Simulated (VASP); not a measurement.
# KBr: equation of state

KBr, Fm-3m (no. 225), 2 atoms in the cell. PBE; PAW potentials Br, K_sv (PBE set).

What the run is for: equation of state; Volumes (times the given one): 0.91, 0.94, 0.97, 1, 1.03, 1.06, 1.09.

## Input

INCAR:
```
SYSTEM = KBr
GGA = PE
ISMEAR = 0
SIGMA = 0.03
LWAVE = .False.
LCHARG = .False.
ISIF = 2
NSW = 0
PREC = Accurate
LASPH = .True.
LREAL = .False.
ALGO = Normal
EDIFF = 1E-7
NELM = 120
GGA_COMPAT = .False.
ENCUT = 690
EFERMI = MIDGAP
```

KPOINTS:
```
Automatic mesh
0
Gamma
  9 9 9
  0 0 0
```

POSCAR.step1:
```
KBr
1.0
    0.0000000000      3.1978719575      3.1978719575
    3.1978719575      0.0000000000      3.1978719575
    3.1978719575      3.1978719575      0.0000000000
Br K
1 1
Direct
    0.5000000000      0.5000000000      0.5000000000
    0.0000000000      0.0000000000      0.0000000000
```

POSCAR.step2:
```
KBr
1.0
    0.0000000000      3.2326341588      3.2326341588
    3.2326341588      0.0000000000      3.2326341588
    3.2326341588      3.2326341588      0.0000000000
Br K
1 1
Direct
    0.5000000000      0.5000000000      0.5000000000
    0.0000000000      0.0000000000      0.0000000000
```

POSCAR.step3:
```
KBr
1.0
    0.0000000000      3.2666643875      3.2666643875
    3.2666643875      0.0000000000      3.2666643875
    3.2666643875      3.2666643875      0.0000000000
Br K
1 1
Direct
    0.5000000000      0.5000000000      0.5000000000
    0.0000000000      0.0000000000      0.0000000000
```

POSCAR.step4:
```
KBr
1.0
    0.0000000000      3.3000000000      3.3000000000
    3.3000000000      0.0000000000      3.3000000000
    3.3000000000      3.3000000000      0.0000000000
Br K
1 1
Direct
    0.5000000000      0.5000000000      0.5000000000
    0.0000000000      0.0000000000      0.0000000000
```

POSCAR.step5:
```
KBr
1.0
    0.0000000000      3.3326753924      3.3326753924
    3.3326753924      0.0000000000      3.3326753924
    3.3326753924      3.3326753924      0.0000000000
Br K
1 1
Direct
    0.5000000000      0.5000000000      0.5000000000
    0.0000000000      0.0000000000      0.0000000000
```

POSCAR.step6:
```
KBr
1.0
    0.0000000000      3.3647223140      3.3647223140
    3.3647223140      0.0000000000      3.3647223140
    3.3647223140      3.3647223140      0.0000000000
Br K
1 1
Direct
    0.5000000000      0.5000000000      0.5000000000
    0.0000000000      0.0000000000      0.0000000000
```

POSCAR.step7:
```
KBr
1.0
    0.0000000000      3.3961701397      3.3961701397
    3.3961701397      0.0000000000      3.3961701397
    3.3961701397      3.3961701397      0.0000000000
Br K
1 1
Direct
    0.5000000000      0.5000000000      0.5000000000
    0.0000000000      0.0000000000      0.0000000000
```

Commands (each step's output is kept before the next begins):
```
cat potpaw_PBE.64/Br/POTCAR potpaw_PBE.64/K_sv/POTCAR > POTCAR
cp POSCAR.step1 POSCAR
mpirun -np 1 vasp_std > vasp.out
cp POSCAR.step2 POSCAR
mpirun -np 1 vasp_std > vasp.out
cp POSCAR.step3 POSCAR
mpirun -np 1 vasp_std > vasp.out
cp POSCAR.step4 POSCAR
mpirun -np 1 vasp_std > vasp.out
cp POSCAR.step5 POSCAR
mpirun -np 1 vasp_std > vasp.out
cp POSCAR.step6 POSCAR
mpirun -np 1 vasp_std > vasp.out
cp POSCAR.step7 POSCAR
mpirun -np 1 vasp_std > vasp.out
```

## Result

- Equilibrium volume (A^3/atom): 37.808
- Bulk modulus (GPa): 13.4
- Pressure derivative of the modulus: 4.8
- Volume at zero printed pressure (A^3/atom): 37.798

Energy over volume:

| Volume (A^3/atom) | Energy (eV/atom) | Pressure (GPa) |
|---|---|---|
| 32.7027 | -3.07353 | 2.76 |
| 33.7808 | -3.08945 | 1.98 |
| 34.8589 | -3.10054 | 1.32 |
| 35.9370 | -3.10754 | 0.77 |
| 37.0151 | -3.11110 | 0.29 |
| 38.0932 | -3.11174 | -0.10 |
| 39.1713 | -3.10990 | -0.44 |

VASP 6.6.1 took 375 s on 1 core (Intel Xeon Platinum 8375C @ 2.90GHz (Ice Lake)), a shared host.
